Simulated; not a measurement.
A trial cell of Zn6O, before relaxation:

```xyz
7
Lattice="2.3258 1.3428 5.8635 -2.3258 1.3428 5.8635 0.0000 -2.6856 5.8635" Properties=species:S:1:pos:R:3 pbc="T T T"
Zn    0.0000    0.0000   15.1104
Zn    0.0000    0.0000    2.4800
Zn    0.0000    1.3428    5.8635
Zn   -1.1629   -0.6714    5.8635
Zn    1.1629   -0.6714    5.8635
Zn    0.0000    0.0000    8.7952
O     0.0000    0.0000    0.0000
```

Theory: DFT PBE, scalar-relativistic, plane waves, PAW. Cutoff 420 eV, Gaussian smearing, Γ-centred meshes. Cell and atoms relax first on a coarse mesh, the cell is then made exact in the group found at 0.06 to 0.08 Å, and last on a converged mesh; the steps can't lower the symmetry of their start. No spin polarisation.

A guess keeps its type if space group and coordination stay and the shape of the cell changes little (axis ratios within about 15 %, angles within 6°); the volume may change.

Question: Does this structure survive the relaxation?

Answer: It doesn't keep its type. The symmetry stays R-3m (No. 166). The volume per atom shrinks by 8.4 %, from 15.7 to 14.4 Å³. The shortest distance goes from 2.33 Å (Zn–O and Zn–Zn) to 1.97 Å (Zn–O). The ratio c/a of the conventional cell changes by a factor of 0.64. Counting neighbours within 15 % of an atom's shortest distance, the start has O 8, Zn 6/7 and the end O 2, Zn 1/6/10. In detail, at the end Zn on a site of symmetry 3m is surrounded by 1 O at 1.97 Å, 3 Zn at 2.72 Å, 6 Zn at 3.03–3.04 Å and 6 Zn at 3.28 Å; Zn on a site of symmetry 2/m has 8 Zn at 2.60–2.72 Å, 2 O at 2.62 Å and 4 Zn at 3.28 Å; O is surrounded by 2 Zn at 1.97 Å and 6 Zn at 2.62 Å; 1 more site not described.

```yaml
crystal:
  lattice:
    - [2.62226, 1.51396, 4.22396]
    - [-2.62226, 1.51396, 4.22396]
    - [0.00000, -3.02793, 4.22396]
  atoms:
    - { symbol: Zn, position: [0.84457, 0.84457, 0.84457] }
    - { symbol: Zn, position: [0.15543, 0.15543, 0.15543] }
    - { symbol: Zn, position: [0.50000, 0.50000, 0.00000] }
    - { symbol: Zn, position: [0.00000, 0.50000, 0.50000] }
    - { symbol: Zn, position: [0.50000, 0.00000, 0.50000] }
    - { symbol: Zn, position: [0.50000, 0.50000, 0.50000] }
    - { symbol: O, position: [0.00000, 0.00000, 0.00000] }
```

The last run used a 6×6×6 mesh for its 7-atom cell and Gaussian smearing of 0.10 eV. Symmetry constrained the relaxation, so the result can be a saddle point. Another cell of the same search, in P3m1, lies 132 meV/atom lower, so this cell isn't the stable form at this level.

In counts of neighbours, a slash parts the counts of unlike sites.

Wall-clock times with 7 atoms in the input, where recorded: PBE single point (2 runs), 42 s each; PBE cell relaxation (3 runs), 69 s to 3.9 min each. They ran on one thread of Arm Neoverse V2. Launch command: `dft run input.yaml --threads 1 --pin off --max-ram 2560MiB --backend cpu --events-out ev --progress --plain --runs-dir out`. This isn't a like-for-like benchmark. The hosts were shared, so the times are rough. The program was a development build.
